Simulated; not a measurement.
## MgCo: convergence with k mesh

Input of the first run (k mesh 3 × 3 × 3); the others differ in this setting and in those tied to it:

File input.yaml:

```yaml
crystal:
  lattice:
    - [0.0, 2.42796991, 2.42796991]
    - [2.42796991, 0.0, 2.42796991]
    - [2.42796991, 2.42796991, 0.0]
  atoms:
    - { symbol: Mg, position: [-0.015907, 0.011232, -0.001606] }
    - { symbol: Co, position: [0.484724, 0.502818, 0.513749], spin: 2.0 }
hamiltonian:
  xc: r2scan
  pseudopotentials: { kind: paw }
magnetization:
  spin_polarized: true
kpoints:
  mp_grid: { grid: [3, 3, 3] }
scf:
  occupations: { method: gaussian, width: 0.05 }
output:
  forces: true
  stress: true
  eigenvalues: true
```

Potentials or basis: built-in PAW.

Run with:

```sh
$ dft run input.yaml --threads 2 --pin off --max-ram 5632MiB --backend cpu --events-out ev --progress --plain --runs-dir out
```

The cell isn't the ideal one: atoms moved at random, drawn with an rms of 0.05 Å.

The cell was built by a generator and needn't be a form met in nature.

Hardware: 2 threads of Arm Neoverse V2, with other jobs on the host.

Task: The values tried are 3 × 3 × 3, 4 × 4 × 4, 5 × 5 × 5, 7 × 7 × 7, 9 × 9 × 9, 11 × 11 × 11, 13 × 13 × 13, loosest first. From which on does the largest force stay within 0.005 eV/Å of the tightest run that finished?

Result: From 7 × 7 × 7 on.

```
      k mesh  energy less the tightest run, at zero smearing (meV/atom)  pressure (GPa)  largest force (eV/Å)  absolute moment (μB)  SCF cycles  CPU time (s)  peak memory (GiB)
   3 × 3 × 3                                                      46.49           10.28                 0.376                  1.41          26            24               0.38
   4 × 4 × 4                                                      25.90            8.71                 0.359                  1.44          64           110               0.44
   5 × 5 × 5                                                     -25.11           15.96                 0.382                  1.88          46           140               0.55
   7 × 7 × 7                                                       4.34           12.63                 0.384                  1.67          27           170               0.91
   9 × 9 × 9                                                      -5.23           14.53                 0.387                  1.79          30           410                1.5
11 × 11 × 11                                                       0.00           14.13                 0.389                  1.76          57           960                2.5
13 × 13 × 13                                      timed out after 460 s               -                     -                     -           -             -                  -
```

Not settled before the last step: the energy (to 1 meV/atom), the pressure (to 0.1 GPa), the absolute moment (to 0.02 μB). Meshes of other sizes hit other points, so gaps and Fermi surfaces needn't settle smoothly. The tightest run that finished is the yardstick and may itself not be fully converged.

Caveat, for the tightest run too: the magnetic or orbital state may not be the lowest; the PAW data sets come from PBE, with cores solved anew for the run's functional, which leaves a small shift of forces and pressure.
